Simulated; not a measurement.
Method: DFT PBE, scalar-relativistic, plane waves, PAW. Cutoff 420 eV, Γ-centred meshes of about 0.25 Å⁻¹ or finer for metals and 0.3 Å⁻¹ for insulators (2π included), Gaussian smearing. These runs have no spin polarisation.

All energies are static (0 K, no zero-point motion).

Two forms of Sc2TiN3 were relaxed alike.

A.

```yaml
crystal:
  lattice:
    - [-1.55520, 2.20799, 4.68602]
    - [1.55520, -2.20799, 4.68602]
    - [1.55520, 2.20799, -4.68602]
  atoms:
    - { symbol: Sc, position: [0.66667, 0.66667, 0.00000] }
    - { symbol: Sc, position: [0.33333, 0.33333, 0.00000] }
    - { symbol: Ti, position: [0.00000, 0.00000, 0.00000] }
    - { symbol: N, position: [0.84135, 0.34135, 0.50000] }
    - { symbol: N, position: [0.15865, 0.65865, 0.50000] }
    - { symbol: N, position: [0.50000, 0.00000, 0.50000] }
```

B.

```yaml
crystal:
  lattice:
    - [2.69797, -4.67218, 0.00000]
    - [2.69797, 4.67218, 0.00000]
    - [-1.79739, 0.00000, 5.10162]
  atoms:
    - { symbol: Sc, position: [0.00000, 0.00000, 0.50000] }
    - { symbol: Sc, position: [0.33348, 0.66652, 0.50000] }
    - { symbol: Sc, position: [0.66652, 0.33348, 0.50000] }
    - { symbol: Sc, position: [0.50000, 0.50000, 0.00000] }
    - { symbol: Ti, position: [0.83366, 0.16634, 0.00000] }
    - { symbol: Ti, position: [0.16634, 0.83366, 0.00000] }
    - { symbol: N, position: [0.41970, 0.07864, 0.75998] }
    - { symbol: N, position: [0.92136, 0.58030, 0.24002] }
    - { symbol: N, position: [0.58030, 0.92136, 0.24002] }
    - { symbol: N, position: [0.07864, 0.41970, 0.75998] }
    - { symbol: N, position: [0.76154, 0.76154, 0.76075] }
    - { symbol: N, position: [0.23846, 0.23846, 0.23925] }
```

Task: Which would you expect to be lower, and how large is the difference?

Result: B is lower, by 7 meV/atom. A has Sc and Ti ordered on rock salt sites, space group Immm (No. 71), 10.7 Å³/atom and no gap on its mesh; B has Sc and Ti ordered on rock salt sites, space group C2/m (No. 12), 10.7 Å³/atom and no gap. In A, around Sc lie 6 N at 2.20–2.26 Å, 7 Sc at 3.11–3.12 Å and 5 Ti at 3.12 Å; around Ti lie 6 N at 2.15–2.21 Å, 2 Ti at 3.11 Å and 10 Sc at 3.12 Å; N on a site of symmetry mm2 has 2 Ti at 2.15 Å and 4 Sc at 2.21–2.26 Å; 1 more site not described. In B, Sc on a site of symmetry 2/m is surrounded by 6 N at 2.20–2.25 Å, 8 Sc at 3.11–3.12 Å and 4 Ti at 3.12 Å; Ti has 6 N at 2.15–2.16 Å, 3 Ti at 3.11–3.12 Å and 9 Sc at 3.11–3.12 Å; N on a site of symmetry 1 is surrounded by 2 Ti at 2.16 Å and 4 Sc at 2.20–2.25 Å; 3 more sites not described. Both come from trial cells of a structure search.

For metals, differences of a few meV/atom aren't resolved. Trial moments fell under 0.15 μB along the way in Immm and C2/m; another start might hold them. With atoms moved at random, A and B came back.

Run times: 4 of the runs behind this (PBE cell relaxation; inputs of 6 to 12 atoms) took 18 s to 3.3 min of wall time each, on one thread of Intel Xeon 6975P-C (Granite Rapids). Launch command: `dft run input.yaml --threads 1 --pin off --max-ram 2560MiB --backend cpu --events-out ev --progress --plain --runs-dir out`. The hosts were shared, and the program was a development build.
